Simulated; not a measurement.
# Structures of Pd$_{3}$Au: which is lowest?

Plane-wave DFT with scalar-relativistic PAW potentials, cutoff 420 eV, Γ-centred meshes chosen by cell and gap, Gaussian smearing with energies taken to zero width. Every cell was relaxed (cell and atoms) in a run of its own, within the symmetry of its start. Functional: PBE.

Relaxed structures (starts from databases or built by putting these elements on another compound's sites):
A. P6_3/mmc, 8 atoms in the computed cell, a = 5.615 Å, c = 4.695 Å; sites (symmetry × multiplicity) Pd mm2 × 6, Au -6m2 × 2; start: built
B. Fm-3m, 4 atoms in the computed cell, a = 6.358 Å; sites (symmetry × multiplicity) Pd -43m × 8 + m-3m × 4, Au m-3m × 4; start: built

Rank them by energy. Could pressure change the order?

| structure | group | E − E(lowest) (meV/atom) | V (Å³/atom) | gap on mesh (eV) |
| --- | --- | --- | --- | --- |
| A | P6_3/mmc | 0.0 | 16.02 | 0.00 |
| B | Fm-3m | 27.8 | 16.07 | 0.00 |

A is lowest, 28 meV/atom under B. The two lowest differ in volume by under 3 %, too little for a first-order estimate of what pressure does to that pair (other pairs aren't weighed here); with rigid cells even 3 % in favour of the higher one would need about 9 GPa. Other structures may lie lower than all of these, and vibrations aren't counted.

Spin-orbit coupling is left out, which matters for the bands of heavy elements.

Time and hardware: of two timed runs behind this (PBE cell relaxation; inputs of 4 to 8 atoms), the shorter took 39 s of wall time and the longer 6 min, on one thread of Arm Neoverse V2. Launch command: `dft run input.yaml --threads 1 --pin off --max-ram 2560MiB --backend cpu --events-out ev --progress --plain --runs-dir out`. The hosts were shared with other jobs. The program was a development build.
